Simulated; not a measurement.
These are results of DFT PBE, scalar-relativistic, plane waves, PAW, not measurements. Each cell gets a short relaxation within its symmetry: 420 eV, a coarse mesh through Γ, smearing of 0.2 eV, at most 16 steps to 0.08 eV/Å and 0.8 GPa. No spin polarisation. Energies are free energies per atom, good to about 0.1 eV/atom between metallic cells, end volumes are rough, and groups of ends are read at 0.1 Å.

Two trial cells of Cd3TePb4, not yet relaxed:

A.

Space group F-43m (No. 216). a = 10.413 Å, b = 10.413 Å, c = 10.413 Å, α = 90.00°, β = 90.00°, γ = 90.00°
```csv
atom,site,symmetry,x,y,z
Cd,4c,-43m,0.2500,0.2500,0.2500
Cd,4a,-43m,0.0000,0.0000,0.0000
Cd,4d,-43m,0.2500,0.2500,0.7500
Te,4b,-43m,0.5000,0.0000,0.0000
Pb,16e,.3m,0.1248,0.3752,0.1248
```

B.

Space group R-3m:H (No. 166). a = 6.518 Å, b = 6.518 Å, c = 19.997 Å, α = 90.00°, β = 90.00°, γ = 120.00°
```csv
atom,site,symmetry,x,y,z
Cd,9e,.2/m,0.5000,0.0000,0.0000
Te,3a,-3m,0.0000,0.0000,0.0000
Pb,6c,3m,0.0000,0.0000,0.7336
Pb,6c,3m,0.6667,0.3333,0.9485
```

Problem. Compare their energies before and after the relaxation.

Solution. As given, A is lower by 1.78 eV/atom. Relaxed, B is lower by 0.74 eV/atom, so the order turns round. A goes from F-43m at 35.3 Å³/atom to F-43m at 77.1 Å³/atom and gains 2.34 eV/atom. B goes from R-3m at 30.7 Å³/atom to R-3m at 33.8 Å³/atom and gains 4.87 eV/atom. The closest pair in A goes from Te–Pb at 2.25 Å to Cd–Pb at 2.81 Å. The closest pair in B goes from Cd–Pb at 2.15 Å to Pb–Pb at 3.07 Å. At the end: counting Cd or Pb atoms around Te (for each partner element, those within 1.25 times its shortest distance or 1.15 times the sum of covalent radii, where it is the nearest in units of that sum or under 1.3), A has Te 4 and B has Te 6.

These runs have no spin–orbit coupling, which can matter for Pb and Te.

Timing: of two of the runs behind this (PBE cell relaxation; inputs of 8 atoms), the shorter took 3.4 min of wall time and the longer 3.5 min, on one thread of Intel Xeon at 2.7 GHz. Launch command: `dft run input.yaml --threads 1 --pin off --max-ram 2560MiB --backend cpu --events-out ev --progress --plain --runs-dir out`. The hosts were shared with other jobs. The program was a development build.
